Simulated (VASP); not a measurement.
Crystal: CrBr2.

```
Cr Br
1.0
     0.00000    3.30753    3.30753
     3.30753    0.00000    3.30753
     3.30753    3.30753    0.00000
Cr Br
1 2
Cartesian
  0.0000 0.0000 0.0000
  1.6538 1.6538 1.6538
  4.9613 4.9613 4.9613
```

Measurements of this composition are mostly on another form, of space group No. 12.

Base run:

```yaml
Program: VASP 6.6.1
Functional: PBEsol
Potentials_or_basis: VASP PAW PBE potentials, release 64 (Cr_pv, Br)
Cutoff: 520 eV
k_mesh: 5 × 5 × 5
Occupations: gaussian, width 0.05 eV
Spin: collinear spin, ferromagnetic start
Starting_moments: "[3.0, 0.0, 0.0] μB"
Fixed_moment: 1 μB
```

Its results: pressure -9.2 GPa; net moment 1.00 μB per cell; site moments Cr +1.07; Br -0.06 μB.

**Question.** The run is repeated on the same cell with these changes: fixed moment from 1 μB to none; further incar settings from ALGO = Fast; EDIFF = 1e-06 to ALGO = Fast; EDIFF = 1e-06; NBANDS = 24. What comes out?

**Answer.** Pressure -1.0 GPa; net moment 4.00 μB per cell; site moments Cr +3.75; Br -0.07 μB.

Caveats: the PAW data sets were made with another functional, which shifts forces and pressure a little; the moment is held away from its start (some runs); the total moment is fixed, so each spin has its own Fermi level (some runs).

Of two timed runs behind this (PBEsol single point; inputs of 3 atoms), the shorter needed 24 s of wall time and the longer 25 s, on one MPI rank of Intel Xeon 6975P-C (Granite Rapids). Launch command: `mpirun -np 1 vasp_std > vasp.out`. The hosts were shared, so the times are rough.
